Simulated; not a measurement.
Here is an unrelaxed guess for H2Cl3.

```xyz
5
Lattice="4.3274 0.0000 0.0000 -2.1637 3.7476 0.0000 0.0000 0.0000 7.2293" Properties=species:S:1:pos:R:3 pbc="T T T"
H     0.0000    2.4984    2.2185
H     0.0000    2.4984    5.0108
Cl    2.1637    1.2492    0.0000
Cl    2.1637    1.2492    4.4780
Cl    2.1637    1.2492    2.7513
```

Method: DFT PBE+D3(BJ), scalar-relativistic, plane waves, PAW. Settings: cutoff 420 eV, Γ-centred mesh 6×6×4 on the computed 5-atom cell, Gaussian smearing of 0.10 eV; no spin polarisation.

Formation energies are uncorrected and refer to the elements' standard structures at the same level (Cl₂, H₂ as molecules).

Problem. Estimate its pressure, forces and energy as it stands.

Solution. The pressure is 5.2 GPa (the mean over three directions, positive in compression), the largest force is 10.13 eV/Å, and the energy is +1.25 eV/atom against the elements. The shortest distance is 1.73 Å.

Problem. Is it a good guess?

Solution. A poor one: relaxing gains about 1.2 eV/atom (the start's value is from the coarse mesh, so the gain is rough) in 29 ionic steps and ends at +0.05 eV/atom on the finer mesh. The symmetry stays P-6m2 (No. 187). The volume per atom grows by 42.3 %, from 23.4 to 33.4 Å³. The shortest distance goes from 1.73 Å (Cl–Cl) to 0.75 Å (H–H). The end holds H–H pairs as short as in free H₂ molecules (shortest 0.75 Å) and Cl–Cl chains (shortest 2.29 Å). The ratio c/a of the conventional cell changes by a factor of 0.78. Conventional cell: a = 5.283 Å, c = 6.901 Å. H has 1 H at 0.75 Å; Cl on a site of symmetry -6m2 is surrounded by 2 Cl at 2.31 Å; Cl on a site of symmetry 3m has 2 Cl at 2.29–2.31 Å.

The last run used a 12×12×6 mesh (in the run's order of axes) for its 5-atom cell and Gaussian smearing of 0.10 eV. An odd number of electrons in the primitive cell allows no gap without spin; a larger cell or a magnetic state could open one. The cell is a metal run without spin; a magnetic state may lie lower. With hydrogen, zero-point motion can shift formation energies by some tens of meV/atom. The relaxation can't lower the symmetry of the start, and the grade says only how near the guess is to its own end. Symmetry constrained the relaxation, so the result can be a saddle point. Another cell of H2Cl3 relaxed alike, in Immm, lies 218 meV/atom lower, so this cell isn't the stable form at this level.

Wall time of the runs with 5 atoms in the input, where recorded: PBE+D3(BJ) single point, 8.6 s; PBE+D3(BJ) cell relaxation (3 runs), 3.4 to 8.6 min each. They ran on one thread of Intel Xeon at 2.5 GHz (Skylake/Cascade Lake). Launch command: `dft run input.yaml --threads 1 --pin off --max-ram 2560MiB --backend cpu --events-out ev --progress --plain --runs-dir out`. This isn't a like-for-like benchmark. The hosts were shared with other jobs. The program was a development build.
